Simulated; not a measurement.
The calculation used DFT PBE, scalar-relativistic, plane waves, PAW. Settings: cutoff 420 eV, Γ-centred meshes spaced at most about 0.3 Å⁻¹, and about 0.25 Å⁻¹ or finer for metals (2π included), Gaussian smearing. No spin polarisation.

All energies are static (0 K, no zero-point motion).

Two forms of Sn4As were relaxed alike.

A.

```
CELL_PARAMETERS angstrom
4.46695 0.00000 0.00000
0.00000 4.46695 0.00000
0.00000 0.00000 7.31185
ATOMIC_POSITIONS crystal
Sn 0.00000 0.50000 0.78591
Sn 0.50000 0.00000 0.21409
Sn 0.00000 0.50000 0.21409
Sn 0.50000 0.00000 0.78591
As 0.50000 0.50000 0.50000
```

B.

```
CELL_PARAMETERS angstrom
-3.49488 3.49488 3.08690
3.49488 -3.49488 3.08690
3.49488 3.49488 -3.08690
ATOMIC_POSITIONS crystal
Sn 0.06323 0.49422 0.00000
Sn 0.49422 0.06323 0.00000
Sn 0.49422 0.49422 0.43100
Sn 0.06323 0.06323 0.56900
As 0.88489 0.88489 0.00000
```

Question: Which is lower in energy, and by how much?

Answer: A is lower, by 20 meV/atom. A has space group P4/mmm (No. 123), 29.2 Å³/atom and no gap on its mesh; B has space group I4mm (No. 107), 30.2 Å³/atom and no gap. Counting Sn atoms around As (those within 1.25 times the shortest such distance or 1.15 times the sum of covalent radii; a plus sign parts nearer from farther groups; the shortest distance is added where it is long for a bond), A has As 8 from 3.1 Å and B has As 4+4. The denser one is the lower, and pressure would at first widen the difference. Even the lower one lies +0.14 eV/atom against the reference forms of the elements (uncorrected), so neither is stable at this level. Origin: A, invented; B, invented, then shaken at random and relaxed again.

For metals, differences of a few meV/atom aren't resolved. Cells relaxed within their symmetry can be saddle points.
